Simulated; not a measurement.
C (graphite)

Method: PBE with spin–orbit coupling; two-component spinors; PAW, 420 eV, Γ-centred 16×16×4 mesh, 0.05 eV Gaussian smearing. The datasets are the program's generated set soft_2.

```
C
1.0
     2.46678    0.00000    0.00000
    -1.23339    2.13629    0.00000
     0.00000    0.00000    8.33506
C
4
Cartesian
  0.0000 0.0000 2.0838
  0.0000 0.0000 6.2513
  0.0000 1.4242 2.0838
  1.2334 0.7121 6.2513
```

At this volume the pressure is -0.06 GPa.

Path: Γ–M–K–Γ–A–L–H–A | L–M | H–K, with Γ = (0.000, 0.000, 0.000), M = (0.500, 0.000, 0.000), K = (0.333, 0.333, 0.000), A = (0.000, 0.000, 0.500), L = (0.500, 0.000, 0.500), H = (0.333, 0.333, 0.500) in reciprocal vectors of the calculation's cell.

Question: Is it a metal or an insulator, and if it has a gap, where are the band edges on this path?

Answer: A semimetal or zero-gap crystal: the filled and empty bands only touch or barely overlap.

Bands as a text map, energy in eV from the Fermi level (dashes), each leg drawn with the same width:
```
  4.86 |            **       *          * *              
  4.57 |                    *              *             
  4.29 |  *                                              
  4.00 |                   *                             
  3.71 |                  *                              
  3.43 | *            *  *                               
  3.14 |*   *          **       *                        
  2.86 |                                                 
  2.57 |                                                 
  2.29 |           *                   *                 
  2.00 |           *                                     
  1.71 |     ***                 **         *******      
  1.43 |     ****                  *            ***      
  1.14 |        *                   *                    
  0.86 |         *                   *                   
  0.57 |                                                 
  0.29 |          *                                     *
  0.00 |----------*-------------------*------------******
 -0.29 |          *                                    **
 -0.57 |                                                 
 -0.86 |         *                   *                   
 -1.14 |                                                 
 -1.43 |        *                   *                    
 -1.71 |        *                                        
 -2.00 |       *   *               *                     
 -2.29 |     **    *             **    *    *******      
 -2.57 |     *                                 ****      
 -2.86 |                                                 
        Γ    M    K    Γ    A    L    H    AL     MH    K
```

It took roughly 80 core-seconds on a shared host.

The structure is built of weakly bound layers, and this functional has no dispersion term, so their spacing and all that hangs on it (volume, the soft elastic constants, low modes, dielectric constants) are poorly given.
